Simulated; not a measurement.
input.yaml

```yaml
crystal:
  lattice:
    - [2.9624716151, 0.0, 0.0]
    - [-1.4812358075, 2.5655756767, 0.0]
    - [0.0, 0.0, 9.4825680782]
  atoms:
    - { symbol: Ti, position: [0.0, 0.0, 0.0] }
    - { symbol: Ti, position: [0.0, 0.0, 0.5] }
    - { symbol: Ti, position: [0.3333333333, 0.6666666667, 0.25] }
    - { symbol: Ti, position: [0.6666666667, 0.3333333333, 0.75] }
hamiltonian:
  xc: rpbe
  pseudopotentials:
    kind: paw
    paw:
      Ti: "pseudopotentials/Ti.paw"
basis:
  ecutwfc: 420
  fft_grid_basis: typed
kpoints:
  mp_grid: { grid: [16, 16, 5], shift: [0, 0, 0] }
magnetization:
  spin_polarized: false
scf:
  occupations: { method: fermi_dirac, width: 0.1 }
output:
  write_density: true
  write_potential: true
  elf: true
  volumetric_format: npy
```

Output

```
Engine: dft, aarch64-unknown-linux-gnu
Pseudopotentials: kind: paw
Pseudopotential: Ti, paw, valence charge 12, recommended cutoff 420 eV (normal) 
Functional definition: RPBE
  parameter kappa = 0.804
  parameter beta = 0.06672455060314922
  exchange = rpbe_x(kappa = kappa, mu = beta*pi^2/3)
  correlation = pbe_c(beta = beta)
Crystal: 4 atoms, lattice volume = 72.072 Å³
Basis set: ecut = 420 eV, 1387 PW (Γ)
Bands: 29, of which v1, the nominal top of the filled ones, is band 24 counted from 1 (23 counted from 0)
Symmetry: 24 space group operations
Space group: P63/mmc (ITA 194), of the structure as read, at distance tolerance 4.2e-5 Å
k-points: 90 of 1280
Non-local potential: Ti, projectors of the file, l = 0: 3, l = 1: 2, l = 2: 3, l = 3: 1
PAW form: soft (Blöchl's): semilocal exchange-correlation on the pseudo side does not see the compensation charge
PAW frozen core: Ti, regenerated for the run's functional, and the local potential with it (the file was generated under x = pbe(κ = 0.804, μ = 0.2195149727645171), c = pbe(β = 0.06672455060314922))
PAW one-centre angular grid: Ti, 590 points (default); XC on 64 Gauss nodes
Initial density: superposition of atomic densities (neutral atoms: chi_scale 0, normalization atom), corrected by the library's trained network
Initial wavefunctions: pseudopotential atomic-orbital guess
Functional: x = rpbe, c = pbe(β = 0.06672455060314922)
SCF iter   1: F=—  HF=-10016.096253 eV  |F-HF|=—  |Δ(HF+E_count)|=         —  Δρ=5.73e-3  dr2=4.45e-2  ethr=1.77e-3  ⟨swp⟩=4.3  Hψ=9966  notcnv=0
SCF iter   2: F=—  HF=-10016.093852 eV  |F-HF|=—  |Δ(HF+E_count)|=   2.40e-3  Δρ=2.66e-3  dr2=6.62e-3  ethr=9.27e-5  ⟨swp⟩=1.0  Hψ=3331  notcnv=0
SCF iter   3: F=—  HF=-10016.094216 eV  |F-HF|=—  |Δ(HF+E_count)|=   3.63e-4  Δρ=7.56e-4  dr2=3.41e-4  ethr=1.38e-5  ⟨swp⟩=2.2  Hψ=3008  notcnv=0
SCF iter   4: F=—  HF=-10016.094259 eV  |F-HF|=—  |Δ(HF+E_count)|=   4.36e-5  Δρ=1.03e-4  dr2=7.77e-6  ethr=7.10e-7  ⟨swp⟩=2.1  Hψ=3283  notcnv=0
SCF iter   5: F=—  HF=-10016.094259 eV  |F-HF|=—  |Δ(HF+E_count)|=   5.89e-7  Δρ=3.57e-5  dr2=7.23e-7  ethr=1.62e-8  ⟨swp⟩=2.5  Hψ=4402  notcnv=0
SCF iter   6: F=-10016.094259 eV  HF=-10016.094259 eV  |F-HF|=4.20e-8  |Δ(HF+E_count)|=   1.43e-8  Δρ=9.71e-6  dr2=7.18e-8  ethr=2.08e-10  ⟨swp⟩=5.0  Hψ=7273  notcnv=0
SCF 1 converged in 6 iterations: F = -10016.094259 eV  dr2 = 7.18e-8
SCF converged after 6 iterations
Free energy (F): -10016.094259 eV
Harris-Foulkes:  -10016.094259 eV  (|F-HF|=4.20e-8)
Internal energy: -10015.882511 eV  (E = F + TS)
E sigma→0 (E₀):  -10015.988385 eV
Entropy (-TS):   -0.211747 eV (-52.937 meV/atom)
Fermi energy:    12.841813 eV
--- Per-component energies (eV) ---
  E_band       = -656.077858
  E_kinetic    = 1086.256981
  E_local      = -3326.692632  (includes V_loc(G=0)·N_el)
  E_nonlocal   = 27.786128
  E_hartree    = 1361.703788
  E_xc         = -389.555193
  E_vxc        = -486.121893  (∫ρ·V_xc dr)
  E_paw        = -4206.594144  (= ΣΔE_a)
  E_vpaw       = -680.722706  (= ΣTr[D̂ρ^β])
  E_aug_tail   = 0.000500  (compensation charges beyond the density's cutoff)
  E_ewald      = -4568.578859
  E_core_change = -0.209079  (= ΣΔE_core)
  E_smearing   = -0.211747  (= −TS)
  E_closure    = -0.000000  (closes the sum)
  Σ components = -10016.094259   (vs F -10016.094259, Δ=0.00e0)
--- Band table (eV; the first three rows and the last of 90) ---
  k-point 0: bands = ["-44.0931", "-44.0449", "-44.0280", "-43.9792", "-20.5542", "-20.2662", "-20.2391", "-20.0252", "-20.0252", "-19.9985", "-19.9985", "-19.9582", "-19.9582", "-19.9399", "-19.9311", "-19.9311", "6.8090", "8.5768", "8.6049", "10.3250", "12.9505", "12.9799", "13.4803", "13.5231", "13.5231", "13.5833", "13.5833", "13.7598", "13.8876"]
  k-point 1: bands = ["-44.0904", "-44.0558", "-44.0171", "-43.9819", "-20.5397", "-20.3479", "-20.1564", "-20.0233", "-20.0233", "-20.0024", "-20.0024", "-19.9554", "-19.9543", "-19.9543", "-19.9330", "-19.9330", "6.8895", "8.0090", "9.1906", "10.2715", "12.8521", "13.1608", "13.3535", "13.5473", "13.5473", "13.6105", "13.6105", "13.7118", "13.8459"]
  k-point 2: bands = ["-44.0826", "-44.0705", "-44.0022", "-43.9899", "-20.4976", "-20.4315", "-20.0699", "-20.0181", "-20.0181", "-20.0104", "-20.0104", "-20.0004", "-19.9462", "-19.9462", "-19.9384", "-19.9384", "7.1269", "7.5081", "9.7177", "10.0840", "12.8853", "13.0866", "13.3801", "13.5766", "13.6126", "13.6126", "13.6633", "13.6633", "13.7784"]
  k-point 89: bands = ["-43.9741", "-43.9737", "-43.9563", "-43.9560", "-20.4033", "-20.3804", "-20.3773", "-20.3607", "-20.2798", "-20.2549", "-20.2464", "-20.2182", "-20.1283", "-20.0921", "-20.0627", "-20.0614", "11.4761", "11.4827", "11.5359", "11.5677", "11.7408", "11.7437", "11.8674", "11.8751", "12.8549", "12.8593", "12.9339", "13.0167", "14.4294"]
```

Cost: the run behind this (4 atoms in its input) took 5.7 s (wall time) on 2 threads (processor not recorded). The program was a development build.
